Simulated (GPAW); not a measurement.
CuO:

```
CELL_PARAMETERS angstrom
2.55255 0.00000 0.00000
0.00000 2.55255 0.00000
0.00000 0.00000 2.55255
ATOMIC_POSITIONS crystal
Cu 0.00000 0.00000 0.00000
O 0.50000 0.50000 0.50000
```

Measurements of this composition are mostly on another form, of space group No. 15.

```yaml
Program: GPAW 26.7.0
Task: relaxation of cell and atoms
Functional: RPBE
Potentials_or_basis: the program's PAW data sets (release 1.2.1) made for this functional
Cutoff: 800 eV
Basis: pw
k_mesh: 10 × 10 × 10
Occupations: fermi-dirac, width 0.05 eV
Spin: no spin polarisation
```

At the start: pressure 29.3 GPa; volume 8.32 Å³/atom.

Question: How do energy, volume and symmetry change on relaxing?

Answer: Over 5 steps the energy falls by 102.5 meV/atom and the volume is 9.54 Å³/atom (+14.7 %); space group Pm-3m (No. 221, to 0.05 Å).

Step by step:
```csv
step,energy change (eV),largest force (eV/Å),pressure (GPa),volume (Å³)
1,0.0000,0.0000,29.28,16.63
2,-0.0877,0.0000,20.63,17.18
3,-0.2010,0.0000,2.78,18.74
4,-0.2047,0.0000,0.38,19.03
5,-0.2049,0.0000,0.01,19.07
```

Final structure:
```yaml
crystal:
  lattice:
    - [2.67184, 0.00000, 0.00000]
    - [0.00000, 2.67184, 0.00000]
    - [0.00000, 0.00000, 2.67184]
  atoms:
    - { symbol: Cu, position: [0.00000, 0.00000, 0.00000] }
    - { symbol: O, position: [0.50000, 0.50000, 0.50000] }
```

Caveat: with this Cu data set, volumes or pressures lay over 1.5 % or 2 GPa off other programs in two to four cells of ten; the real-space grid changes only in steps as the cell moves; an odd number of electrons without spin polarisation forces a metal; a magnetic or distorted state may lie lower; the run has no spin polarisation.

The RPBE cell relaxation behind this (2 atoms in its input) needed 1.7 min of wall time on one thread of Arm Neoverse V1. The host was shared, so the time is rough.
